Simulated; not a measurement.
## Structure search for ZrWSe₃

Method: DFT PBE, scalar-relativistic, plane waves, PAW. All cells share a 420 eV cutoff and Γ-centred k meshes spaced at most about 0.3 Å⁻¹ (about 0.25 or finer for metals, 2π included). No spin polarisation.

The zero of energy is the elements' standard structures at the same level; no fitted shifts are applied.

Temperature and zero-point effects are left out. The comparison covers the computed candidates alone. For metals, differences of a few meV/atom aren't resolved. No dispersion correction is applied, so the spacing and binding between layers, chains or molecules are poorly described (P-3m1, P3m1), and this can change margins and order among such cells. Spin–orbit coupling, which can matter for W, is left out. The reference form of Se is held partly by dispersion forces, which this level lacks.

Invented guesses were relaxed alike, and ends that match in structure were merged. ΔE counts from the first row. Coordination counts Se atoms around W and Zr (those within 1.25 times the shortest such distance or 1.15 times the sum of covalent radii, 1.27 where that leaves under three; a plus sign parts nearer from farther groups). The ends were matched against large subsets of the Crystallography Open Database and the Materials Project, so a missing match doesn't prove that a structure is unreported.

| # | reached from | type and space group | atoms | Å³/atom | coordination | ΔE (meV/atom) | gap on mesh (eV) | in databases |
| --- | --- | --- | --- | --- | --- | --- | --- | --- |
| 1 | a cell proposed by chemical analogy | P-3m1 (No. 164) | 10 | 24.5 | Zr 3, W 6 | 0 | 0.00 | no match |
| 2 | AlBiO3 type (R3c) | R3c (No. 161) | 10 | 21.7 | Zr 6, W 6 | 2 | 0.00 | no match |
| 3 | a cell proposed by chemical analogy | R-3 (No. 148) | 10 | 21.9 | Zr 6, W 6 | 30 | 0.00 | no match |
| 4 | a cell proposed by chemical analogy | P3m1 (No. 156) | 5 | 21.4 | Zr 3+3, W 6 | 133 | 0.00 | no match |
| 5 | a cell proposed by chemical analogy | Cmcm (No. 63) | 10 | 20.0 | Zr 6+2, W 6 | 136 | 0.00 | no match |

The first two are tied within the noise. The first: Space group P-3m1 (No. 164), trigonal, a = 3.431 Å, c = 24.061 Å. Around Zr lie 3 Se at 2.62 Å, 3 Zr at 3.21 Å and 6 Zr at 3.43 Å; W has 6 Se at 2.57 Å; around Se on its first site lie 3 W at 2.57 Å; around Se on its second site lie 3 W at 2.57 Å; around Se on its third site lie 3 Zr at 2.62 Å. Its energy over the elements is −0.63 eV/atom. Whether it is stable depends on the other phases of the system, which aren't compared here. An observed structure of this formula, if there is one, may be missing.

```xyz
10
Lattice="3.4306 0.0000 0.0000 -1.7153 2.9710 0.0000 0.0000 0.0000 24.0612" Properties=species:S:1:pos:R:3 pbc="T T T"
Zr    1.7153    0.9903   22.7961
Zr    0.0000    1.9806    1.2651
W     0.0000    1.9806   15.7144
W     1.7153    0.9903    8.3468
Se    1.7153    0.9903   17.3524
Se    1.7153    0.9903   14.0743
Se    0.0000    1.9806    6.7088
Se    0.0000    1.9806    9.9869
Se    0.0000    0.0000   21.0770
Se    0.0000    0.0000    2.9842
```

The second: Space group R3c (No. 161), trigonal, a = 6.400 Å, c = 18.368 Å. Zr has 6 Se at 2.67–2.69 Å, 1 W at 2.96 Å and 3 W at 3.70 Å; around W lie 6 Se at 2.60–2.61 Å, 1 Zr at 2.96 Å and 3 Zr at 3.70 Å; Se is surrounded by 2 W at 2.60–2.61 Å and 2 Zr at 2.67–2.69 Å. Counting Se atoms around W and Zr, the first has Zr 3, W 6 and the second has Zr 6, W 6. Cells relaxed within their symmetry can be saddle points.

```cif
data_structure
_symmetry_space_group_name_H-M 'P 1'
_symmetry_Int_Tables_number 1
_cell_length_a 7.1513
_cell_length_b 7.1513
_cell_length_c 7.1513
_cell_angle_alpha 53.162
_cell_angle_beta 53.162
_cell_angle_gamma 53.162
_cell_volume 217.18
loop_
_atom_site_label
_atom_site_type_symbol
_atom_site_fract_x
_atom_site_fract_y
_atom_site_fract_z
_atom_site_occupancy
Zr1 Zr 0.79790 0.79790 0.79790 1
Zr2 Zr 0.29790 0.29790 0.29790 1
W1 W 0.95892 0.95892 0.95892 1
W2 W 0.45892 0.45892 0.45892 1
Se1 Se 0.04932 0.73544 0.36191 1
Se2 Se 0.73544 0.36191 0.04932 1
Se3 Se 0.36191 0.04932 0.73544 1
Se4 Se 0.86191 0.23544 0.54932 1
Se5 Se 0.54932 0.86191 0.23544 1
Se6 Se 0.23544 0.54932 0.86191 1
```
